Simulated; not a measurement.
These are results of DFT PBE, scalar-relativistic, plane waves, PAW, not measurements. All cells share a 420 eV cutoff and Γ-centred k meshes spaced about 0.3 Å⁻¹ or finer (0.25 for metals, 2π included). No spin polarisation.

These are static total energies at zero pressure.

Compare these two cells of Sn4GeTe2, each relaxed at this level.

A.

```
CELL_PARAMETERS angstrom
-3.02940 3.02940 6.42099
3.02940 -3.02940 6.42099
3.02940 3.02940 -6.42099
ATOMIC_POSITIONS crystal
Sn 0.11852 0.70627 0.00000
Sn 0.29373 0.29373 0.41225
Sn 0.70627 0.11852 0.00000
Sn 0.88148 0.88148 0.58775
Ge 0.50000 0.50000 0.00000
Te 0.75000 0.25000 0.50000
Te 0.25000 0.75000 0.50000
```

B.

```
CELL_PARAMETERS angstrom
2.16310 1.24887 13.60492
-2.16310 1.24887 13.60492
0.00000 -2.49774 13.60492
ATOMIC_POSITIONS crystal
Sn 0.70066 0.70066 0.70066
Sn 0.29934 0.29934 0.29934
Sn 0.42165 0.42165 0.42165
Sn 0.57835 0.57835 0.57835
Ge 0.00000 0.00000 0.00000
Te 0.87226 0.87226 0.87226
Te 0.12774 0.12774 0.12774
```

Task: Which would you expect to be lower, and how large is the difference?

Result: B is lower, by 75 meV/atom. A has space group I-42m (No. 121), 33.7 Å³/atom and no gap on its mesh; B has space group R-3m (No. 166), 31.5 Å³/atom and no gap. In A, around Sn lie 1 Ge at 2.76 Å, 2 Te at 3.01 Å and 3 Sn at 3.36–3.53 Å; Ge is surrounded by 4 Sn at 2.76 Å; Te has 4 Sn at 3.01 Å. In B, Sn on its first site is surrounded by 3 Ge at 2.86 Å and 3 Sn at 3.34 Å; Ge is surrounded by 6 Sn at 2.86 Å; Te is surrounded by 3 Sn at 2.97 Å; 1 more site not described. Both come from trial cells of a structure search.

No dispersion correction is applied, so the spacing and binding between layers, chains or molecules are poorly described (R-3m), and this can change margins and order among such cells. Spin–orbit coupling, which can matter for Te, is left out. Cells relaxed within their symmetry can be saddle points.

Run times: of two of the runs behind this (PBE cell relaxation; inputs of 7 atoms), the shorter took 7 min of wall time and the longer 17 min, on one thread of Arm Neoverse V2. Launch command: `dft run input.yaml --threads 1 --pin off --max-ram 2560MiB --backend cpu --events-out ev --progress --plain --runs-dir out`. The hosts were shared, so the times are rough. The program was a development build.
